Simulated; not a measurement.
# From formation energies to a reaction energy: ZnCd2SeS2

The calculation used DFT PBE, scalar-relativistic, plane waves, PAW. All cells share a 420 eV cutoff and Γ-centred k meshes spaced about 0.3 Å⁻¹ or finer (0.25 for metals, 2π included). No spin polarisation.

Energies over the elements count from the elements' standard structures at the same level, with no fitted energy shifts.

Temperature and zero-point effects are left out. The reference forms of S and Se are held partly by dispersion forces, which this level lacks.

A trial structure of ZnCd2SeS2 (reached from: a cell proposed by chemical analogy; relaxed: space group Imm2 (No. 44), a = 4.138 Å, b = 12.359 Å, c = 5.888 Å) has a formation energy of -0.687 eV/atom. At its composition the lowest mixture among the elements and 18 reference phases computed alike (others may be missing) consists of these:

```json
{"phase": "CdS (P6_3mc)", "source": "COD", "ΔE_f (eV/atom)": "-0.660"}
{"phase": "CdSe (F-43m)", "source": "Materials Project", "ΔE_f (eV/atom)": "-0.633"}
{"phase": "ZnS (F-43m)", "source": "COD", "ΔE_f (eV/atom)": "-0.822"}
```

Q: Write the balanced decomposition and find its energy per atom, per formula unit and per mole of formula units.

A: Balancing Zn, Cd, Se and S gives ZnCd2SeS2 → CdS + CdSe + ZnS. The left side holds 6 atoms, and the products take 2/6 (CdS), 2/6 (CdSe) and 2/6 (ZnS) of them. The mixture therefore lies at 2/6 × (-0.660) + 2/6 × (-0.633) + 2/6 × (-0.822) = -0.705 eV/atom. The reaction energy is -0.705 − (-0.687) = -0.018 eV/atom. Times 6 atoms that is -0.108 eV per ZnCd2SeS2, and times 96.485 it is -10 kJ per mole of ZnCd2SeS2. Decomposition is downhill, so the trial structure is unstable against this mixture. A margin this small is within the errors of the functional.
